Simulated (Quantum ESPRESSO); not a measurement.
**MoS2: zone-centre phonons and dielectric response under several settings**

```
Mo S
1.0
     3.13000    0.00000    0.00000
    -1.56500    2.71066    0.00000
     0.00000    0.00000   20.00000
Mo S
1 2
Direct
  0.33333 0.66667 0.50000
  0.66667 0.33333 0.57800
  0.66667 0.33333 0.42200
```

All runs used Quantum ESPRESSO 7.5; k mesh 10 × 10 × 1; given cell, atoms relaxed; no spin polarisation; cutoff 612 eV; occupations smeared at first, fixed for the response.

| level | potentials | lowest optical mode without the field (cm⁻¹) | highest optical mode without the field (cm⁻¹) | ε∞ (mean) | Born charge of atom 1 (e) |
| --- | --- | --- | --- | --- | --- |
| LDA | GBRV 1.5 LDA | 289 | 477 | 3.93 | -0.81 |
| PBE | GBRV 1.5 PBE | 281 | 466 | 3.95 | -0.73 |
| PBEsol | GBRV 1.5 PBEsol | ? | ? | ? | ? |

**Question.** What stands in the row left open?

**Answer.** Lowest optical mode without the field 287 cm⁻¹; highest optical mode without the field 474 cm⁻¹; ε∞ 3.93; Born charge of atom 1 -0.79 e.

Caveats: on a mesh that holds Γ this program's dielectric tensor can be off by some percent beyond the error of the mesh.

For the row left open. Caveat: the mesh is thin for the dielectric tensor, Born charges and intensities, which usually come out too large; on a mesh that holds Γ this program's dielectric tensor can be off by some percent beyond the error of the mesh.

Wall-clock times: LDA phonon run, 18 min; PBEsol phonon run, 19 min; PBE phonon run, 21 min. They ran on one thread of AMD EPYC 7R43 (Zen 3). This isn't a like-for-like benchmark. The hosts were shared, so the times are rough.
